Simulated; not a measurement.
# Structure search for Sn2PbS3

Method: DFT PBE, scalar-relativistic, plane waves, PAW. All cells share a 420 eV cutoff and Γ-centred k meshes spaced at most about 0.3 Å⁻¹ (about 0.25 or finer for metals, 2π included). No spin polarisation.

The zero of energy is the elements' standard structures at the same level; no fitted shifts are applied. The references include grey tin.

All energies are static (0 K, no zero-point motion). Only the structures computed here compete, so a lower one can exist. The k mesh leaves some 4 meV/atom of noise in the energy of each metallic cell. Weakly bound directions are ill-defined at this level, which has no dispersion term (Cmc2_1, Cmcm at 25.8 Å³/atom, Cmcm at 25.9 Å³/atom), and this can change margins and order among such cells. Spin–orbit coupling, which can matter for Pb, is left out. Kohn–Sham gaps at this level usually fall short of measured ones. The missing spin–orbit coupling can work the other way here. The reference form of S is held partly by dispersion forces, which this level lacks.

Invented guesses were relaxed alike, and ends that match in structure were merged. ΔE counts from the first row. Coordination counts S atoms around Pb and Sn (those within 1.25 times the shortest such distance or 1.15 times the sum of covalent radii, 1.27 where that leaves under three; a plus sign parts nearer from farther groups; the shortest distance is added where it exceeds 1.18 times the sum of covalent radii; a slash parts the counts of unlike sites). The ends were matched against large subsets of the Crystallography Open Database and the Materials Project, so a missing match doesn't prove that a structure is unreported.

```tsv
#	reached from	type and space group	atoms	Å³/atom	coordination	ΔE (meV/atom)	gap on mesh (eV)	in databases	checks
1	a relaxed cell, shaken at random and relaxed again	Cmc2_1 (No. 36)	12	26.5	Sn 3+2, Pb 3+2	0	0.95	no match	phonons real on a 1×1×2 q mesh, imaginary between its points (to 31i cm⁻¹, which can come from the interpolation)
2	Pb/Sn ordered on a cell of SnS	Cmcm (No. 63)	12	25.8	Sn 1+4, Pb 1+4	2	0.46	no match	-
3	a relaxed cell, shaken at random and relaxed again	P1 (No. 1)	12	27.1	Sn 3+2, Pb 6	2	0.81	no match	-
4	Pb/Sn ordered on a cell of SnS	Cmcm (No. 63)	12	25.9	Sn 1+4, Pb 1+4	6	0.67	no match	-
5	a relaxed cell, shaken at random and relaxed again	P2_1 (No. 4)	12	26.8	Sn 3+2/3+3, Pb 6	7	0.86	no match	phonons real on a 1×2×1 q mesh, imaginary between its points (to 38i cm⁻¹, which can come from the interpolation)
6	Sn and Pb ordered on rock salt sites	Cm (No. 8)	6	26.2	Sn 6, Pb 6	9	0.05	no match	-
7	Sn and Pb ordered on rock salt sites	P-3m1 (No. 164)	6	25.7	Sn 6 from 2.9 Å, Pb 6 from 3.0 Å	11	0.16	no match	-
8	Sn and Pb ordered on rock salt sites	I4/mmm (No. 139)	6	25.8	Sn 6, Pb 6	12	0.16	no match	-
```

The first two are tied within the noise. The first: Space group Cmc2_1 (No. 36), orthorhombic, a = 12.308 Å, b = 11.892 Å, c = 4.342 Å. Around Sn lie 3 S at 2.63–2.73 Å and 2 S at 3.26–3.31 Å; Pb has 3 S at 2.69–2.84 Å and 2 S at 3.20 Å; around S on a site of symmetry m lie 1 Pb at 2.69 Å and 2 Sn at 2.72 Å; S on a site of symmetry 1 is surrounded by 2 Sn at 2.63–2.73 Å, 1 Pb at 2.84 Å, 1 Pb at 3.20 Å and 1 Sn at 3.26 Å. Its energy over the elements is −0.466 eV/atom. Whether it is stable depends on the other phases of the system, which aren't compared here. An observed structure of this formula, if there is one, may be missing.

```
CELL_PARAMETERS angstrom
6.15408 -5.94620 0.00000
6.15408 5.94620 0.00000
0.00000 0.00000 4.34164
ATOMIC_POSITIONS crystal
Sn 0.79360 0.54091 0.29836
Sn 0.45909 0.20641 0.29836
Sn 0.54091 0.79360 0.79836
Sn 0.20641 0.45909 0.79836
Pb 0.13068 0.86932 0.27118
Pb 0.86932 0.13068 0.77118
S 0.35571 0.64429 0.20335
S 0.01415 0.32330 0.21426
S 0.67670 0.98585 0.21426
S 0.64429 0.35571 0.70335
S 0.32330 0.01415 0.71426
S 0.98585 0.67670 0.71426
```

The second: Space group Cmcm (No. 63), orthorhombic, a = 4.145 Å, b = 11.952 Å, c = 12.516 Å. Around Sn lie 1 S at 2.59 Å and 4 S at 2.92–2.94 Å; around Pb lie 1 S at 2.73 Å and 4 S at 2.99 Å; S on a site of symmetry m2m has 1 Pb at 2.73 Å and 4 Sn at 2.94 Å; S on a site of symmetry m has 1 Sn at 2.59 Å, 2 Sn at 2.92 Å and 2 Pb at 2.99 Å. Counting S atoms around Pb and Sn, the first has Sn 3+2, Pb 3+2 and the second has Sn 1+4, Pb 1+4. Shaken at random and relaxed again, row 4 falls into row 1, 6 meV/atom lower, so it is a saddle point or a shallow minimum. Shaken at random and relaxed again, row 8 falls into row 3, 10 meV/atom lower, so it is a saddle point or a shallow minimum. Cells without such a test can be saddle points.
